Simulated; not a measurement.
Computed with DFT PBE, scalar-relativistic, plane waves, PAW. Several structures of WF5 were relaxed, and the powder pattern of one of them was computed from 10° to 70° in 2θ (λ = 1.5406 Å; lines under 1 % are left out).

Cu Kα1 powder pattern (kinematic, no thermal factors).
2θ (°) (relative intensity): 14.55 (100), 18.19 (71), 19.71 (26), 23.37 (51), 24.58 (31), 26.95 (32), 29.34 (7), 30.75 (46), 34.74 (12), 35.59 (12), 36.87 (6), 39.83 (9), 40.03 (3), 40.25 (23), 42.15 (12), 42.81 (10), 44.30 (6), 44.64 (3), 44.82 (20), 46.87 (13), 47.80 (7), 48.59 (5), 49.24 (5), 50.40 (12), 52.18 (13), 52.92 (11), 54.02 (15), 55.55 (5), 56.63 (1), 57.75 (7), 58.80 (3), 59.24 (3), 60.56 (3), 60.85 (3), 61.50 (6), 61.79 (1), 62.65 (6), 63.07 (7), 63.85 (2), 64.06 (5), 64.08 (4), 64.63 (2), 64.71 (8), 64.99 (3), 65.05 (4), 67.00 (5), 67.76 (5), 68.70 (5), 69.85 (2)

Question: Which structure gives it?
1.

```cif
data_structure
_symmetry_space_group_name_H-M 'I4/m'
_symmetry_Int_Tables_number 87
_cell_length_a 7.3408
_cell_length_b 7.3408
_cell_length_c 4.0078
_cell_angle_alpha 90.000
_cell_angle_beta 90.000
_cell_angle_gamma 90.000
_cell_volume 215.97
loop_
_atom_site_label
_atom_site_type_symbol
_atom_site_symmetry_multiplicity
_atom_site_Wyckoff_symbol
_atom_site_fract_x
_atom_site_fract_y
_atom_site_fract_z
_atom_site_occupancy
W1 W 2 a 0.00000 0.00000 0.00000 1
F1 F 8 h 0.91719 0.24131 0.00000 1
F2 F 2 b 0.00000 0.00000 0.50000 1
```

2.

```cif
data_structure
_symmetry_space_group_name_H-M 'P6/mmm'
_symmetry_Int_Tables_number 191
_cell_length_a 4.3259
_cell_length_b 4.3259
_cell_length_c 6.8967
_cell_angle_alpha 90.000
_cell_angle_beta 90.000
_cell_angle_gamma 120.000
_cell_volume 111.77
loop_
_atom_site_label
_atom_site_type_symbol
_atom_site_symmetry_multiplicity
_atom_site_Wyckoff_symbol
_atom_site_fract_x
_atom_site_fract_y
_atom_site_fract_z
_atom_site_occupancy
W1 W 1 a 0.00000 0.00000 0.00000 1
F1 F 2 e 0.00000 0.00000 0.73065 1
F2 F 3 f 0.50000 0.00000 0.00000 1
```

3.

```cif
data_structure
_symmetry_space_group_name_H-M 'Pmm2'
_symmetry_Int_Tables_number 25
_cell_length_a 4.5006
_cell_length_b 6.0843
_cell_length_c 4.8720
_cell_angle_alpha 90.000
_cell_angle_beta 90.000
_cell_angle_gamma 90.000
_cell_volume 133.41
loop_
_atom_site_label
_atom_site_type_symbol
_atom_site_symmetry_multiplicity
_atom_site_Wyckoff_symbol
_atom_site_fract_x
_atom_site_fract_y
_atom_site_fract_z
_atom_site_occupancy
W1 W 1 c 0.50000 0.00000 0.90597 1
F1 F 4 i 0.24983 0.21091 0.03950 1
F2 F 1 a 0.00000 0.00000 0.64786 1
```

4.

```cif
data_structure
_symmetry_space_group_name_H-M 'P-1'
_symmetry_Int_Tables_number 2
_cell_length_a 5.7481
_cell_length_b 6.4594
_cell_length_c 6.9020
_cell_angle_alpha 107.723
_cell_angle_beta 96.480
_cell_angle_gamma 108.899
_cell_volume 224.50
loop_
_atom_site_label
_atom_site_type_symbol
_atom_site_symmetry_multiplicity
_atom_site_Wyckoff_symbol
_atom_site_fract_x
_atom_site_fract_y
_atom_site_fract_z
_atom_site_occupancy
W1 W 2 i 0.90541 0.81395 0.81241 1
F1 F 2 i 0.99276 0.76902 0.55558 1
F2 F 2 i 0.64781 0.51954 0.72844 1
F3 F 2 i 0.14073 0.70667 0.90515 1
F4 F 2 i 0.68239 0.94520 0.74466 1
F5 F 2 i 0.80191 0.85562 0.09995 1
```

Answer: 3. Its strongest line, at 2θ = 14.55°, has d = λ/(2 sin θ) = 6.084 Å and is the (0 1 0) reflection of the conventional Pmm2 cell with a = 4.501 Å, b = 6.084 Å, c = 4.872 Å. The others have their strongest lines at 17.1° (1); 12.8° (2); 16.7° (4).

The cells needn't be stable.
